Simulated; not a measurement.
**ScB$_{2}$ in the program, settings compared**

Run with:

```bash
dft run input.yaml --threads 1 --pin off --max-ram 2560MiB --backend cpu --events-out ev --progress --plain --runs-dir out
```

input.yaml:

```yaml
crystal:
  lattice:
    - [3.123804, 0.0, 0.0]
    - [-1.561902, 2.705294, 0.0]
    - [0.0, 0.0, 3.630315]
  atoms:
    - { symbol: B, position: [0.3333, 0.6667, 0.5] }
    - { symbol: B, position: [0.6666, 0.3333, 0.5] }
    - { symbol: Sc, position: [0.0, 0.0, 0.0] }
  symmetry: { tolerance: 0.0003 }
kpoints:
  mp_grid: { grid: [7, 7, 5], shift: [0, 0, 0] }
magnetization:
  spin_polarized: false
scf:
  occupations: { method: fermi_dirac }
hamiltonian:
  pseudopotentials: { kind: paw }
  xc: pbe
basis:
  ecutwfc: 420
output:
  forces: true
  stress: true
  eigenvalues: true
```

Origin of the cell: a known structure type with other elements, at an estimated volume, so it need not be a known compound.

The smearing width isn't typed, so it takes its default of 0.1 eV.

Output of this run (shortened):

```
Warning: the atoms were moved onto the symmetric positions of the space group found under crystal.symmetry.tolerance 3.0e-4 (fractional; no operation is sought that the atoms, as they stand i […]
Pseudopotentials: kind: paw
Pseudopotential: B, paw, valence charge 3, recommended cutoff 420 eV (normal), B.paw
Pseudopotential: Sc, paw, valence charge 11, recommended cutoff 420 eV (normal), Sc.paw
Functional definition: PBE
  exchange = pbe_x(kappa = kappa, mu = beta*pi^2/3)
  correlation = pbe_c(beta = beta)
Crystal: 3 atoms, lattice volume = 30.679 Å³
Basis set: ecut = 420 eV, 565 PW (Γ), exchange–correlation on 48×48×50 points (8 copies of the dense FFT grid, shifted against one another)
Bands: 13, of which v1, the nominal top of the filled ones, is band 9 counted from 1 (8 counted from 0)
Symmetry: 24 space group operations
Space group: P6/mmm (ITA 191), of the structure as read, at distance tolerance 9.4e-4 Å
[… 5 lines left out …]
Initial density: superposition of atomic densities (neutral atoms: chi_scale 0, normalization atom), corrected by the library's trained network
Functional: x = pbe(κ = 0.804, μ = 0.219515), c = pbe(β = 0.066725)
SCF iter   1: F=—  HF=-2450.166413 eV  Δρ=2.35e-3  dr2=2.21e-3
SCF iter   2: F=—  HF=-2450.165654 eV  Δρ=1.43e-3  dr2=1.13e-3
SCF iter   3: F=—  HF=-2450.165331 eV  Δρ=1.61e-4  dr2=4.69e-6
SCF iter   4: F=—  HF=-2450.165311 eV  Δρ=3.03e-5  dr2=1.21e-7
SCF iter   5: F=-2450.165311 eV  HF=-2450.165311 eV  Δρ=5.93e-6  dr2=7.12e-9
SCF iter   6: F=-2450.165311 eV  HF=-2450.165311 eV  Δρ=2.19e-6  dr2=1.02e-9
SCF 1 converged in 6 iterations: F = -2450.165311 eV  dr2 = 1.02e-9
SCF converged after 6 iterations
Free energy (F): -2450.165311 eV
Harris-Foulkes:  -2450.165311 eV  (|F-HF|=1.19e-10)
Internal energy: -2450.133811 eV  (E = F + TS)
E sigma→0 (E₀):  -2450.149561 eV
Entropy (-TS):   -0.031500 eV (-10.500 meV/atom)
Fermi energy:    11.902273 eV
--- Per-component energies (eV) ---
  E_band       = -95.973858
  E_kinetic    = 361.096068
  E_local      = -744.318778  (includes V_loc(G=0)·N_el)
  E_nonlocal   = 103.901581
  E_hartree    = 256.308634
  E_xc         = -170.653116
  E_vxc        = -208.275220  (∫ρ·V_xc dr)
  E_paw        = -1112.409642  (= ΣΔE_a)
  E_vpaw       = -120.995541  (= ΣTr[D̂ρ^β])
  E_aug_tail   = 0.000003  (compensation charges beyond the density's cutoff)
  E_ewald      = -1144.058560
  E_smearing   = -0.031500  (= −TS)
  Σ components = -2450.165311   (vs F -2450.165311, Δ=0.00e0)
--- Forces (eV/Å), atoms counted from 1 ---
  atom   1  B     -0.000000    -0.000000     0.000000
  atom   2  B     -0.000000     0.000000     0.000000
  atom   3  Sc    -0.000000     0.000000     0.000000
  max |Σ_I F_I| component: 1.11e-16 eV/Å
--- Stress (GPa, compression-positive) ---
        1.088840       0.000000       0.000000
        0.000000       1.088840       0.000000
        0.000000       0.000000      -9.433409
  P = ⅓ Tr σ = -2.4186 GPa (-24.186 kbar)
```

The same input was run again with these changes:

1. `scf.lower_state_search` default → full; `basis.ecutrho_ratio` default → 9
2. `scf.mixing.preconditioner` default → local_kerker; `kpoints.mp_grid.grid` [7, 7, 5] → [5, 5, 3]; `accuracy` default → high
3. `scf.algorithm` default → direct_min; `scf.eigensolver.kind` default → davidson; `basis.precision` default → f64
4. `kpoints.mp_grid.kspacing` default → 0.3; `scf.max_iter` default → 80

```json
{"run": "base", "end": "converged", "SCF iterations": "6", "P (GPa)": "-2.42", "max force component (eV/Å)": "0.000", "moment (μB)": "–", "ΔE(σ→0) (meV/atom)": "0"}
{"run": "1", "end": "converged", "SCF iterations": "12", "P (GPa)": "-2.42", "max force component (eV/Å)": "0.000", "moment (μB)": "–", "ΔE(σ→0) (meV/atom)": "0.00"}
{"run": "2", "end": "converged", "SCF iterations": "7", "P (GPa)": "-2.69", "max force component (eV/Å)": "0.000", "moment (μB)": "–", "ΔE(σ→0) (meV/atom)": "0.74"}
{"run": "3", "end": "converged", "SCF iterations": "5", "P (GPa)": "-2.42", "max force component (eV/Å)": "0.000", "moment (μB)": "–", "ΔE(σ→0) (meV/atom)": "0.00"}
{"run": "4", "end": "input refused", "SCF iterations": "0", "P (GPa)": "–", "max force component (eV/Å)": "–", "moment (μB)": "–", "ΔE(σ→0) (meV/atom)": "–"}
```

Energies are compared only where functional, datasets, charge and starting cell are the same.

Not properties of the system: run 2 (too coarse or loose: `kpoints.mp_grid.grid` = [5, 5, 3]).

Caveats of the base run: no moments, though an odd count or open d shells may carry them; the k mesh is coarse if the cell is a metal.

The base run ran for 1.6 s of wall time on 1 CPU thread(s) of a shared host, from the program's own first density.
